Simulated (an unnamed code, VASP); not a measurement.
# One calculation of Zr3B, two programs

The input POSCAR:

```
Zr3B
1.0
    0.0000000000      3.1594029418      3.1594029418
    3.1594029418      0.0000000000      3.1594029418
    3.1594029418      3.1594029418      0.0000000000
Zr B
3 1
Direct
    0.5000000000      0.5000000000      0.5000000000
    0.2500000000      0.2500000000      0.2500000000
    0.7500000000      0.7500000000      0.7500000000
    0.0000000000      0.0000000000      0.0000000000
```

Contents of INCAR.step1:

```
PREC = Accurate
ENCUT = 520
ISMEAR = 0
SIGMA = 0.1
LREAL = F
LASPH = T
NELM = 100
NBANDS = 28
GGA = PE
ALGO = Normal
EDIFF = 1E-4
LWAVE = T
LCHARG = F
```

Contents of INCAR.step2:

```
PREC = Accurate
ENCUT = 520
EDIFF = 1E-7
ISMEAR = 0
SIGMA = 0.1
LREAL = F
LASPH = T
NELM = 100
ALGO = Normal
ISIF = 2
LWAVE = F
LCHARG = F
METAGGA = R2SCAN
LMIXTAU = T
NBANDS = 28
ISTART = 1
```

File KPOINTS:

```
regular mesh
0
Gamma
  6 6 6
```

Input for the unnamed code:

```yaml
crystal:
  lattice:
    - [0.0, 3.1594029418, 3.1594029418]
    - [3.1594029418, 0.0, 3.1594029418]
    - [3.1594029418, 3.1594029418, 0.0]
  atoms:
    - { symbol: Zr, position: [0.5, 0.5, 0.5] }
    - { symbol: Zr, position: [0.25, 0.25, 0.25] }
    - { symbol: Zr, position: [0.75, 0.75, 0.75] }
    - { symbol: B, position: [0.0, 0.0, 0.0] }
basis:
  ecutwfc: 500
kpoints:
  mp_grid: { grid: [6, 6, 6] }
hamiltonian:
  xc: r2scan
scf:
  occupations: { method: gaussian, width: 0.1 }
  lower_state_search: "off"
output:
  forces: true
  stress: true
  eigenvalues: true
```

Alike in both runs: task single point; functional r2SCAN; k mesh 6 × 6 × 6; occupations gaussian, width 0.1 eV; no spin polarisation.

|  | VASP | unnamed code |
| --- | --- | --- |
| version | VASP 6.6.1 | unnamed code |
| potentials or method | VASP PAW PBE potentials, release 64 (Zr_sv, B) | scalar-relativistic, plane waves, PAW |
| plane-wave cutoff (eV) | 520 | 500 |
| valence electrons in the cell | 39 | 39 |

```csv
,VASP,unnamed code,unnamed code less VASP
gap on the k mesh at the Fermi level (eV),none,none,-
pressure (GPa),18.6,18.5,-0.14
```

A gap of «none» marks a metal or a gap that the smearing closes. With one functional, cell and mesh, what is left measures potentials, basis and numerics.

Caveats: so large a pressure means that the cell lies far from this level's equilibrium, or that cutoff or potentials fall short (VASP); the potentials were made for another functional, which shifts forces and pressure (VASP).

How long it took:

- unnamed code: 9.3 s of wall time on 1 thread (processor not recorded), started by `dft run input.yaml --threads 1 --pin off --max-ram 2560MiB --backend cpu --events-out ev --progress --plain --runs-dir out`.

Each run was timed once on a host shared with other jobs, which can slow it. A run may also have computed things that aren't shown. The unnamed code was a development build.
